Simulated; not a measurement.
input.yaml

```yaml
crystal:
  lattice:
    - [3.1925910532, 0.0, 0.0]
    - [-1.5962955266, 2.7648649559, 0.0]
    - [0.0, 0.0, 10.2068481959]
  atoms:
    - { symbol: Hf, position: [0.0, 1.0, 0.0] }
    - { symbol: Hf, position: [0.0, 1.0, 0.5] }
    - { symbol: Hf, position: [0.3333333333, 0.6666666667, 0.25] }
    - { symbol: Hf, position: [0.6666666667, 0.3333333333, 0.75] }
hamiltonian:
  xc: r2scan
  pseudopotentials:
    kind: paw
    paw:
      Hf: "pseudopotentials/Hf.paw"
basis:
  ecutwfc: 500
  fft_grid_basis: typed
kpoints:
  mp_grid: { grid: [15, 15, 4], shift: [0, 0, 0] }
magnetization:
  spin_polarized: false
scf:
  occupations: { method: fermi_dirac, width: 0.1 }
```

Output

```
Engine: dft, x86_64-unknown-linux-gnu
Pseudopotentials: kind: paw
Pseudopotential: Hf, paw, valence charge 26, recommended cutoff 500 eV (meta_gga) 
Functional definition: r2SCAN
  parameter k0 = 0.174
  parameter k1 = 0.065
  parameter a1 = 4.9479
  exchange = r2scan_x(k0 = k0, k1 = k1, a1 = a1)
  correlation = r2scan_c
Crystal: 4 atoms, lattice volume = 90.097 Å³
Basis set: ecut = 500 eV, 2287 PW (Γ), exchange–correlation on 96×96×300 points (64 copies of the dense FFT grid, shifted against one another)
Bands: 63, of which v1, the nominal top of the filled ones, is band 52 counted from 1 (51 counted from 0)
Symmetry: 24 space group operations
Space group: P63/mmc (ITA 194), of the structure as read, at distance tolerance 4.5e-5 Å
k-points: 81 of 900
Non-local potential: Hf, projectors of the file, l = 0: 3, l = 1: 2, l = 2: 2, l = 3: 3
PAW form: soft (Blöchl's): semilocal exchange-correlation on the pseudo side does not see the compensation charge
PAW frozen core: Hf, regenerated for the run's functional (the file was generated under x = pbe(κ = 0.804, μ = 0.2195149727645171), c = pbe(β = 0.06672455060314922))
PAW one-centre angular grid: Hf, 974 points (default); XC on 160 Gauss nodes
Initial density: superposition of atomic densities (neutral atoms: chi_scale 0, normalization atom), corrected by the library's trained network
Initial wavefunctions: pseudopotential atomic-orbital guess
Functional: x = r2scan, c = r2scan; τ floored in thin density (d = 2e-4 eV/Å³)
SCF iter   1: F=—  HF=-62932.073326 eV  |F-HF|=—  |Δ(HF+E_count)|=         —  Δρ=9.23e-3  dr2=5.47e-2  dr2_τ=7.09e-2  ethr=1.77e-3  ⟨swp⟩=3.8  Hψ=14505  notcnv=0  defer=4
SCF iter   2: F=—  HF=-62932.095259 eV  |F-HF|=—  |Δ(HF+E_count)|=   2.19e-2  Δρ=4.16e-3  dr2=1.28e-2  dr2_τ=3.50e-3  ethr=5.26e-5  ⟨swp⟩=2.0  Hψ=10956  notcnv=0  defer=60
SCF iter   3: F=—  HF=-62932.095207 eV  |F-HF|=—  |Δ(HF+E_count)|=   5.16e-5  Δρ=3.35e-3  dr2=7.55e-3  dr2_τ=5.96e-4  ethr=1.23e-5  ⟨swp⟩=2.0  Hψ=7311  notcnv=0  defer=60
SCF iter   4: F=—  HF=-62932.097971 eV  |F-HF|=—  |Δ(HF+E_count)|=   2.76e-3  Δρ=5.77e-4  dr2=3.22e-4  dr2_τ=4.86e-5  ethr=7.26e-6  ⟨swp⟩=2.0  Hψ=8815  notcnv=0  defer=60
SCF iter   5: F=—  HF=-62932.097987 eV  |F-HF|=—  |Δ(HF+E_count)|=   1.62e-5  Δρ=1.22e-4  dr2=1.74e-5  dr2_τ=7.72e-7  ethr=3.09e-7  ⟨swp⟩=2.1  Hψ=8796  notcnv=0  defer=60
SCF iter   6: F=—  HF=-62932.097967 eV  |F-HF|=—  |Δ(HF+E_count)|=   2.00e-5  Δρ=3.77e-5  dr2=1.79e-6  dr2_τ=2.85e-7  ethr=1.68e-8  ⟨swp⟩=2.0  Hψ=9343  notcnv=0  defer=60
SCF iter   7: F=—  HF=-62932.097967 eV  |F-HF|=—  |Δ(HF+E_count)|=   3.70e-8  Δρ=1.90e-5  dr2=5.73e-7  dr2_τ=9.67e-8  ethr=1.72e-9  ⟨swp⟩=2.0  Hψ=9301  notcnv=0  defer=60
SCF iter   8: F=-62932.097966 eV  HF=-62932.097966 eV  |F-HF|=4.20e-8  |Δ(HF+E_count)|=   3.18e-7  Δρ=8.18e-6  dr2=8.64e-8  dr2_τ=1.13e-9  ethr=9.62e-11  ⟨swp⟩=1.8  Hψ=16308  notcnv=0
SCF 1 converged in 8 iterations: F = -62932.097966 eV  dr2 = 8.64e-8
SCF converged after 8 iterations
Free energy (F): -62932.097966 eV
Harris-Foulkes:  -62932.097966 eV  (|F-HF|=4.20e-8)
Internal energy: -62931.952737 eV  (E = F + TS)
E sigma→0 (E₀):  -62932.025352 eV
Entropy (-TS):   -0.145230 eV (-36.307 meV/atom)
Fermi energy:    19.561023 eV
--- Per-component energies (eV) ---
  E_band       = 64.489671
  E_kinetic    = 1696.713150
  E_local      = -20363.569705  (includes V_loc(G=0)·N_el)
  E_nonlocal   = -4995.088003
  E_hartree    = 9579.169574
  E_xc         = -1132.905601
  E_vxc        = -1172.444287  (∫ρ·V_xc dr)
  E_paw        = -27808.639132  (= ΣΔE_a)
  E_vpaw       = 5682.682179  (= ΣTr[D̂ρ^β])
  E_aug_tail   = -0.000004  (compensation charges beyond the density's cutoff)
  E_vtau       = 57.873889  (kinetic-family band-sum trace: ∫τ·v_τ [+ j·A + Jᵃ·Aᵃ] dr)
  E_ewald      = -19908.919103
  E_core_change = 1.286087  (= ΣΔE_core)
  E_smearing   = -0.145230  (= −TS)
  E_closure    = -0.000000  (closes the sum)
  Σ components = -62932.097966   (vs F -62932.097966, Δ=0.00e0)
```

Command:

```sh
dft run input.yaml --threads 1 --pin off --max-ram 3584MiB --backend cpu --events-out ev --progress --plain --runs-dir out
```

On 1 thread of Intel(R) Xeon(R) Platinum 8259CL CPU @ 2.50GHz (Skylake/Cascade Lake) (shared host) this took about 60 s of wall time and 59 s of CPU time.
